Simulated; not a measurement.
**What DFT gives for LaVO4**

```
V La O
1.0
    -3.68888    3.68888    3.25999
     3.68888   -3.68888    3.25999
     3.68888    3.68888   -3.25999
V La O
2 2 8
Direct
  0.50000 0.50000 0.00000
  0.25000 0.75000 0.50000
  0.00000 0.00000 0.00000
  0.75000 0.25000 0.50000
  0.51200 0.32500 0.18700
  0.07500 0.38800 0.31300
  0.13800 0.32500 0.81300
  0.07500 0.76200 0.68700
  0.23800 0.92500 0.31300
  0.67500 0.48800 0.81300
  0.61200 0.92500 0.68700
  0.67500 0.86200 0.18700
```

Level: PBE, no spin polarisation; 420 eV; 5×5×5 Γ-centred mesh; fermi-dirac occupations (width 0.1 eV); the program, fixed geometry.

Q: What do density and ELF say about some of the short contacts?

A: V–O at 1.79 Å: least valence density 1.12 e/Å³ and ELF 0.28 there. La–O at 2.36 Å: least valence density 0.44 e/Å³ and ELF 0.19 there. Both are smooth PAW fields, read partly inside the augmentation spheres.

Q: What is the formation energy?

A: -2.97 eV an atom against the elements' usual phases (free molecules for gases, crystals otherwise, with no correction for O₂ or N₂), so it is bound against them; other compounds may still compete. Relaxing would lower it.

Q: Is the cell too large or too small?

A: The pressure is -0.8 GPa (compression positive), so with the atoms held at these fractions the cell would first shrink; the forces are large, so a full relaxation may end otherwise. The principal stresses -2.4, 0.0, 0.0 GPa differ, so its shape would change too.

Q: Give the Bader charges.

A: Bader charges in e: La +2.17, V +2.13, O -1.07. In the mean La gives up most and O takes most.

Q: Metal or insulator? Give the gap.

A: The gap is 2.49 eV, indirect (the least direct gap found is 2.58 eV).

Q: Which orbitals make up the band edges?

A: Within 0.7 eV of the edges, the states project mainly on O p (94 %) below the gap and on V d (69 %) and O p (21 %) above it.

Q: Which atom feels the largest force, and which way?

A: The largest is on O5 (and as large on other atoms): 3.00 eV/Å, components (0.00, -2.38, 1.83). It makes 2° with the line to a nearest neighbour, V1 at 1.79 Å, pointing towards it.

Origin: a known structure type with other elements, at an estimated volume, so it need not be a known compound. Caveats: no spin polarisation, so a magnetic state may lie lower; atoms or cell far from equilibrium; f levels without a U or exact exchange are poorly placed.

Time and hardware: the run behind this (12 atoms in its input) took 1.9 min (wall time) on one thread (processor not recorded). The program was a development build.
